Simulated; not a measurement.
Computed with DFT PBE, scalar-relativistic, plane waves, PAW. All cells share a 420 eV cutoff and Γ-centred k meshes spaced at most about 0.3 Å⁻¹ (about 0.25 or finer for metals, 2π included). No spin polarisation.

These are static total energies at zero pressure.

Compare these two cells of HfB3N, each relaxed at this level.

1.

```yaml
crystal:
  lattice:
    - [3.42046, 0.00000, 0.00000]
    - [0.00000, 5.34430, 0.00000]
    - [0.00000, 0.00000, 5.38375]
  atoms:
    - { symbol: Hf, position: [0.00000, 0.82887, 0.04830] }
    - { symbol: Hf, position: [0.00000, 0.17113, 0.54830] }
    - { symbol: B, position: [0.50000, 0.84150, 0.65162] }
    - { symbol: B, position: [0.50000, 0.07140, 0.85440] }
    - { symbol: B, position: [0.50000, 0.15850, 0.15162] }
    - { symbol: B, position: [0.50000, 0.92860, 0.35440] }
    - { symbol: B, position: [0.50000, 0.38660, 0.83364] }
    - { symbol: B, position: [0.50000, 0.61340, 0.33364] }
    - { symbol: N, position: [0.50000, 0.54886, 0.61204] }
    - { symbol: N, position: [0.50000, 0.45114, 0.11204] }
```

2.

```yaml
crystal:
  lattice:
    - [3.86776, 0.00000, 0.00000]
    - [1.30747, 4.09693, 0.00000]
    - [0.41592, 2.09011, 5.92752]
  atoms:
    - { symbol: Hf, position: [0.80956, 0.74109, 0.69562] }
    - { symbol: Hf, position: [0.19045, 0.25890, 0.30438] }
    - { symbol: B, position: [0.45136, 0.36153, 0.62501] }
    - { symbol: B, position: [0.83142, 0.90501, 0.26364] }
    - { symbol: B, position: [0.16859, 0.09499, 0.73636] }
    - { symbol: B, position: [0.54864, 0.63847, 0.37499] }
    - { symbol: B, position: [0.35301, 0.70533, 0.97805] }
    - { symbol: B, position: [0.64699, 0.29467, 0.02195] }
    - { symbol: N, position: [0.23330, 0.79123, 0.19578] }
    - { symbol: N, position: [0.76670, 0.20877, 0.80422] }
```

Question: Which form is favoured at zero pressure, and by what margin per atom?

Answer: Cell 2 is lower, by 22 meV/atom. Cell 1 has space group Pmc2_1 (No. 26), 9.8 Å³/atom and no gap on its mesh; cell 2 has space group P-1 (No. 2), 9.4 Å³/atom and no gap. Counting B or N atoms around Hf (for each partner element, those within 1.25 times its shortest distance or 1.15 times the sum of covalent radii, where it is the nearest in units of that sum or under 1.3; a plus sign parts groups by distance over the sum of covalent radii), cell 1 has Hf 12+2 and cell 2 has Hf 13. Cell 1 and cell 2 both hold B–B chains. The denser one is the lower, and pressure would at first widen the difference. In cell 1, around Hf lie 8 B at 2.39–2.57 Å, 2 N at 2.67 Å, 2 B at 2.74 Å, 2 B at 3.14 Å, 2 Hf at 3.25 Å and 2 N at 3.27 Å; B on its first site has 1 N at 1.58 Å, 2 B at 1.64–1.67 Å, 1 B at 2.10 Å, 2 Hf at 2.52 Å, 1 B at 2.62 Å and 2 Hf at 2.74 Å; N has 3 B at 1.47–1.58 Å, 1 B at 2.46 Å and 2 Hf at 2.67 Å; 2 more sites not described. In cell 2, around Hf lie 2 N at 2.21–2.29 Å and 11 B at 2.42–2.78 Å; B on its first site has 1 N at 1.55 Å, 2 B at 1.72–1.77 Å, 4 Hf at 2.50–2.63 Å, 1 B at 2.56 Å and 1 B at 2.70 Å; around N lie 3 B at 1.54–1.56 Å and 2 Hf at 2.21–2.29 Å; 2 more sites not described. Both come from invented guesses. The lowest form computed isn't among them: it has space group C2/m (No. 12), 9.8 Å³/atom and lies 15 meV/atom below the best shown.

For metals, differences of a few meV/atom aren't resolved. Spin–orbit coupling, which can matter for Hf, is left out. Cells relaxed within their symmetry can be saddle points. Some structure types and database cells were kept out of the candidates from the start, so a known form may be missing.
